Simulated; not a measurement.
Computed with DFT PBE, scalar-relativistic, plane waves, PAW. Several structures of Zn3BiO were relaxed, and the powder pattern of one of them was computed from 10° to 70° in 2θ (λ = 1.5406 Å; lines under 1 % are left out).

Cu Kα1 powder pattern (kinematic, no thermal factors).
```json
{"2θ (°)": "15.84", "relative intensity": "53"}
{"2θ (°)": "20.31", "relative intensity": "44"}
{"2θ (°)": "22.47", "relative intensity": "24"}
{"2θ (°)": "25.86", "relative intensity": "100"}
{"2θ (°)": "31.98", "relative intensity": "83"}
{"2θ (°)": "35.88", "relative intensity": "15"}
{"2θ (°)": "38.18", "relative intensity": "37"}
{"2θ (°)": "41.29", "relative intensity": "21"}
{"2θ (°)": "41.58", "relative intensity": "59"}
{"2θ (°)": "44.49", "relative intensity": "8"}
{"2θ (°)": "45.86", "relative intensity": "30"}
{"2θ (°)": "47.51", "relative intensity": "7"}
{"2θ (°)": "48.82", "relative intensity": "3"}
{"2θ (°)": "50.64", "relative intensity": "17"}
{"2θ (°)": "51.65", "relative intensity": "5"}
{"2θ (°)": "53.16", "relative intensity": "39"}
{"2θ (°)": "53.40", "relative intensity": "14"}
{"2θ (°)": "55.83", "relative intensity": "9"}
{"2θ (°)": "59.56", "relative intensity": "4"}
{"2θ (°)": "63.40", "relative intensity": "23"}
{"2θ (°)": "63.61", "relative intensity": "17"}
{"2θ (°)": "63.86", "relative intensity": "2"}
{"2θ (°)": "65.81", "relative intensity": "3"}
{"2θ (°)": "66.26", "relative intensity": "8"}
{"2θ (°)": "66.87", "relative intensity": "10"}
{"2θ (°)": "68.17", "relative intensity": "5"}
{"2θ (°)": "69.22", "relative intensity": "2"}
```

**Question.** Which structure gives it?
A.

Space group Pm-3m (No. 221). a = 4.424 Å, b = 4.424 Å, c = 4.424 Å, α = 90.00°, β = 90.00°, γ = 90.00°
```
atom  site  symmetry       x       y       z
  Zn    3c    4/mm.m  0.0000  0.5000  0.5000
  Bi    1a      m-3m  0.0000  0.0000  0.0000
   O    1b      m-3m  0.5000  0.5000  0.5000
```

B.

Space group P4/mmm (No. 123). a = 5.592 Å, b = 5.592 Å, c = 4.369 Å, α = 90.00°, β = 90.00°, γ = 90.00°
| atom | site | symmetry | x | y | z |
| --- | --- | --- | --- | --- | --- |
| Zn | 2e | mmm. | 0.5000 | 0.0000 | 0.5000 |
| Zn | 1c | 4/mmm | 0.5000 | 0.5000 | 0.0000 |
| Bi | 1b | 4/mmm | 0.0000 | 0.0000 | 0.5000 |
| O | 1a | 4/mmm | 0.0000 | 0.0000 | 0.0000 |

C.

Space group Cmmm (No. 65). a = 4.405 Å, b = 10.809 Å, c = 5.608 Å, α = 90.00°, β = 90.00°, γ = 90.00°
```json
{"atom": "Zn", "site": "4e", "symmetry": "..2/m", "x": "0.2500", "y": "0.7500", "z": "0.0000"}
{"atom": "Zn", "site": "2c", "symmetry": "mmm", "x": "0.5000", "y": "0.0000", "z": "0.5000"}
{"atom": "Bi", "site": "2b", "symmetry": "mmm", "x": "0.5000", "y": "0.0000", "z": "0.0000"}
{"atom": "O", "site": "2d", "symmetry": "mmm", "x": "0.0000", "y": "0.0000", "z": "0.5000"}
```

D.

Space group P-62m (No. 189). a = 4.976 Å, b = 4.976 Å, c = 4.962 Å, α = 90.00°, β = 90.00°, γ = 120.00°
```json
{"atom": "Zn", "site": "3f", "symmetry": "m2m", "x": "0.4117", "y": "0.0000", "z": "0.0000"}
{"atom": "Bi", "site": "1b", "symmetry": "-62m", "x": "0.0000", "y": "0.0000", "z": "0.5000"}
{"atom": "O", "site": "1a", "symmetry": "-62m", "x": "0.0000", "y": "0.0000", "z": "0.0000"}
```

**Answer.** B. Its strongest line, at 2θ = 25.86°, has d = λ/(2 sin θ) = 3.443 Å and is the (1 0 1) reflection of the conventional P4/mmm cell with a = 5.592 Å, c = 4.369 Å. The others have their strongest lines at 35.1° (A); 15.8° (C); 27.4° (D).

The cells needn't be stable.
